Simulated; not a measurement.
Method: DFT PBE, scalar-relativistic, plane waves, PAW. All cells share a 420 eV cutoff and Γ-centred k meshes spaced about 0.3 Å⁻¹ or finer (0.25 for metals, 2π included). No spin polarisation.

Temperature and zero-point effects are left out.

Two relaxed structures of ScAl3N4:

A.

```yaml
crystal:
  lattice:
    - [4.52893, 0.00000, 0.00000]
    - [0.00000, 4.52893, 0.00000]
    - [0.00000, 0.00000, 4.52893]
  atoms:
    - { symbol: Sc, position: [0.00000, 0.00000, 0.00000] }
    - { symbol: Al, position: [0.50000, 0.00000, 0.50000] }
    - { symbol: Al, position: [0.00000, 0.50000, 0.50000] }
    - { symbol: Al, position: [0.50000, 0.50000, 0.00000] }
    - { symbol: N, position: [0.73728, 0.26271, 0.73728] }
    - { symbol: N, position: [0.26271, 0.73728, 0.73728] }
    - { symbol: N, position: [0.26271, 0.26271, 0.26271] }
    - { symbol: N, position: [0.73728, 0.73728, 0.26271] }
```

B.

```yaml
crystal:
  lattice:
    - [5.82295, -1.61306, 0.00000]
    - [5.82295, 1.61306, 0.00000]
    - [-2.72090, 0.00000, 4.92847]
  atoms:
    - { symbol: Sc, position: [0.25504, 0.25504, 0.92489] }
    - { symbol: Al, position: [0.75052, 0.75052, 0.41401] }
    - { symbol: Al, position: [0.49589, 0.49589, 0.82517] }
    - { symbol: Al, position: [0.00352, 0.00352, 0.34012] }
    - { symbol: N, position: [0.05036, 0.05036, 0.71970] }
    - { symbol: N, position: [0.55678, 0.55678, 0.22003] }
    - { symbol: N, position: [0.81812, 0.81812, 0.17188] }
    - { symbol: N, position: [0.30772, 0.30772, 0.62212] }
```

Question: Which is lower in energy, and by how much?

Answer: B is lower, by 34 meV/atom. A has Sc and Al ordered on zinc blende sites, space group P-43m (No. 215), 11.6 Å³/atom and a gap of 3.26 eV on its mesh; B has Sc and Al ordered on wurtzite sites, space group Cm (No. 8), 11.6 Å³/atom and a gap of 3.58 eV. In A, Sc is surrounded by 4 N at 2.06 Å; around Al lie 4 N at 1.93 Å; around N lie 3 Al at 1.93 Å and 1 Sc at 2.06 Å. In B, around Sc lie 4 N at 2.02–2.09 Å, 1 N at 3.08 Å, 10 Al at 3.12–3.28 Å and 2 Sc at 3.23 Å; Al on its first site has 4 N at 1.87–1.98 Å; N on its first site has 3 Al at 1.93 Å and 1 Sc at 2.09 Å; 5 more sites not described. Both come from trial cells of a structure search, whose lowest cell (Pmn2_1, 11.5 Å³/atom) lies 38 meV/atom below the lower of the two.

Kohn–Sham gaps at this level usually fall short of measured ones. Cells relaxed within their symmetry can be saddle points. Some candidate types were left out of the draw beforehand, so a known form may be missing.

Run times: 3 of the runs behind this (PBE cell relaxation; inputs of 8 to 16 atoms) took 11 to 71 s of wall time each, on one thread of Intel Xeon 6975P-C (Granite Rapids). Launch command: `dft run input.yaml --threads 1 --pin off --max-ram 2560MiB --backend cpu --events-out ev --progress --plain --runs-dir out`. The hosts were shared, and the program was a development build.
